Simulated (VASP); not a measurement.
# Settings for CO: excited state by fixed occupations

CO, molecule in box, 2 atoms in the cell. PBE, excited states by fixed occupations; PAW potentials C, O (PBE set). VASP 6.6.1.

Wanted: vertical excitation within 0.03 eV; triplet within 0.03 eV.

Electron moved: highest filled to lowest empty level.

POSCAR of the starting run:
```
CO
1.0
    8.9600000000      0.0000000000      0.0000000000
    0.0000000000      8.6100000000      0.0000000000
    0.0000000000      0.0000000000      9.0940000000
C O
1 1
Direct
    0.5535614600      0.4819864800      0.5271815600
    0.4464385400      0.5180135200      0.4728184400
```

The series start from Algorithm at fixed occupations: Damped, LDIAG false; Cutoff (eV): 400; SCF threshold (eV): 1e-5; Vacuum (Å): 8. Each series keeps the choices made before it, and each single choice may use up half of a tolerance. Times cover all steps of a run.

## Algorithm at fixed occupations

| Algorithm at fixed occupations | Vertical excitation (eV) | Triplet (eV) | Time (s) |
|---|---|---|---|
| Damped, LDIAG false | 6.774 | 5.989 | 31 |
| All, LDIAG false | 6.774 | 5.989 | 36 |
| VeryFast, LDIAG false | 6.774 | 5.989 | 47 |
| Normal | 6.773 | 5.989 | 39 |

Chosen: Damped, LDIAG false; no other choice that stays within half of the tolerance saves 30 % of the time.

## Cutoff (eV)

| Cutoff (eV) | Vertical excitation (eV) | Triplet (eV) |
|---|---|---|
| 300 | 6.838 | 6.054 |
| 350 | 6.795 | 6.009 |
| 400 | 6.774 | 5.989 |
| 450 | 6.763 | 5.980 |
| 520 | 6.759 | 5.976 |
| 650 (reference) | 6.759 | 5.976 |

Chosen: 400, the loosest value from which every tighter one stays within half of the tolerance.

## SCF threshold (eV)

| SCF threshold (eV) | Vertical excitation (eV) | Triplet (eV) | Time (s) |
|---|---|---|---|
| 0.0001 | 6.774 | 5.989 | 28 |
| 1e-5 | 6.774 | 5.989 | 31 |
| 1e-6 (reference) | 6.774 | 5.989 | 33 |

Chosen: 0.0001.

## Vacuum (Å)

| Vacuum (Å) | Vertical excitation (eV) | Triplet (eV) |
|---|---|---|
| 6 | 6.774 | 5.987 |
| 8 | 6.774 | 5.989 |
| 10 | 6.774 | 5.989 |
| 12 (reference) | 6.773 | 5.990 |

Chosen: 6.

## All choices together

| Input | Vertical excitation (eV) | Triplet (eV) |
|---|---|---|
| fixed occupations from random orbitals, ALGO = Normal, at the starting cutoff and vacuum (naive) | 6.773 | 5.989 |
| chosen settings | 6.774 | 5.987 |
| reference settings throughout | 6.759 | 5.978 |

The tolerance is met.

## The input

INCAR.step1:
```
ALGO = Normal
EDIFF = 1E-4
ENCUT = 400
GGA = PE
ISMEAR = 0
ISPIN = 2
ISYM = 0
LASPH = T
LCHARG = F
LMAXMIX = 4
LORBIT = 11
LREAL = F
LWAVE = T
MAGMOM = 2*0
NBANDS = 13
NELM = 200
NUPDOWN = 0
PREC = Accurate
SIGMA = 0.01
```

INCAR.step2:
```
ALGO = Damped
EDIFF = 1E-4
ENCUT = 400
FERDO = 4*1 1*0 1*1 10*0
FERWE = 5*1 11*0
GGA = PE
ISMEAR = -2
ISPIN = 2
ISTART = 1
ISYM = 0
LASPH = T
LCHARG = F
LDIAG = F
LMAXMIX = 4
LORBIT = 11
LREAL = F
LWAVE = F
MAGMOM = 2*0
NBANDS = 16
NELM = 300
PREC = Accurate
SIGMA = 0.01
TIME = 0.4
```

INCAR.step3, as INCAR.step2 but for:
```
- FERDO = 4*1 1*0 1*1 10*0
- FERWE = 5*1 11*0
+ FERDO = 4*1 12*0
+ FERWE = 6*1 10*0
```

KPOINTS:
```
k-points
0
Gamma
  1 1 1
```

POSCAR:
```
CO
1.0
    6.9600000000      0.0000000000      0.0000000000
    0.0000000000      6.6100000000      0.0000000000
    0.0000000000      0.0000000000      7.0940000000
C O
1 1
Direct
    0.5689531300      0.4765362600      0.5348443800
    0.4310468700      0.5234637400      0.4651556200
```

Commands (each step's output is kept before the next begins):
```
cat potpaw_PBE.64/C/POTCAR potpaw_PBE.64/O/POTCAR > POTCAR
cp INCAR.step1 INCAR
mpirun -np 4 vasp_gam > vasp.out
cp WAVECAR WAVECAR.0
cp INCAR.step2 INCAR
mpirun -np 4 vasp_gam > vasp.out
cp WAVECAR.0 WAVECAR
cp INCAR.step3 INCAR
mpirun -np 4 vasp_gam > vasp.out
```

The naive input happens to agree within the tolerance here, in 47 s.

Limits: The excited determinant mixes singlet and triplet.

The chosen input took VASP 6.6.1 14 s on 4 cores (Intel Xeon 6975P-C (Granite Rapids)), a shared host.
